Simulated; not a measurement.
Ti₃SiO₈ on the sites of tetragonal HfO2 (relaxed group Pmm2) (no longer in that coordination) was relaxed with 3 functionals, cell and atoms free, the symmetry of the start kept (meshes: PBE 8×4×6, r2SCAN 6×4×4, PBEsol 6×4×4). Values at 0 K without nuclear motion; spin polarisation is off, and the phase may be a hypothetical one.

The r2SCAN result:
```yaml
crystal:
  lattice:
    - [3.63881, 0.00000, 0.00000]
    - [0.00000, 5.87816, 0.00000]
    - [0.00000, 0.00000, 6.04757]
  atoms:
    - { symbol: Ti, position: [0.00000, 0.74731, 0.07036] }
    - { symbol: Ti, position: [0.50000, 0.00000, 0.44921] }
    - { symbol: O, position: [0.50000, 0.72641, 0.58571] }
    - { symbol: O, position: [0.50000, 0.72518, 0.18041] }
    - { symbol: O, position: [0.00000, 0.00000, 0.33034] }
    - { symbol: O, position: [0.00000, 0.00000, 0.89663] }
    - { symbol: Ti, position: [0.00000, 0.25269, 0.07036] }
    - { symbol: Si, position: [0.50000, 0.50000, 0.41224] }
    - { symbol: O, position: [0.50000, 0.27359, 0.58571] }
    - { symbol: O, position: [0.50000, 0.27482, 0.18041] }
    - { symbol: O, position: [0.00000, 0.50000, 0.34142] }
    - { symbol: O, position: [0.00000, 0.50000, 0.89722] }
```

Space group Pmm2 (No. 25), orthorhombic; a = 3.639 Å, b = 5.878 Å, c = 6.048 Å in the conventional setting, 10.78 Å³ an atom. Ti is surrounded by 6 O at 1.79–2.19 Å and 2 Ti at 2.91–2.97 Å; Ti is surrounded by 6 O at 1.81–2.29 Å; O is surrounded by 1 Si at 1.69 Å and 1 Ti at 1.81 Å; O is surrounded by 1 Si at 1.93 Å and 3 Ti at 1.94–2.29 Å; O is surrounded by 4 Ti at 1.96–2.16 Å; O is surrounded by 2 Ti at 1.82 Å; Si is surrounded by 6 O at 1.69–1.93 Å; O is surrounded by 2 Si at 1.87 Å and 2 Ti at 2.19 Å (further sites aren't listed).

Q: Order the functionals by the relaxed volume, smallest first.
A. PBE
B. PBEsol
C. r2SCAN

A: C (10.78 Å³/atom), B (11.00 Å³/atom), A (12.17 Å³/atom).

Q: How does the cell change with PBEsol?

A: a = 3.642 Å, b = 5.850 Å, c = 6.197 Å; the volume differs by +2.1 % from r2SCAN's. Ti has 6 O at 1.79–2.18 Å and 2 Ti at 2.90–2.95 Å; Ti has 6 O at 1.80–2.28 Å; O has 1 Si at 1.70 Å and 1 Ti at 1.80 Å (further sites aren't listed).

Q: What lattice does PBE give?

A: a = 3.675 Å, b = 5.892 Å, c = 6.745 Å; the volume differs by +12.9 % from r2SCAN's. Around Ti lie 6 O at 1.81–2.20 Å and 2 Ti at 2.91–2.98 Å; around Ti lie 6 O at 1.81–2.30 Å; around O lie 1 Si at 1.71 Å and 1 Ti at 1.81 Å (further sites aren't listed).

Wall time of the runs with 12 atoms in the input: PBE band structure, 6.3 s; r2SCAN relaxation, 44 s; PBEsol relaxation, 2.1 min; PBE relaxation, 2.4 min. They ran on one NVIDIA H100 GPU, with 2 threads of AMD EPYC 7R13 (Zen 3). This isn't a like-for-like benchmark. The hosts were shared with other jobs. The program was a development build.
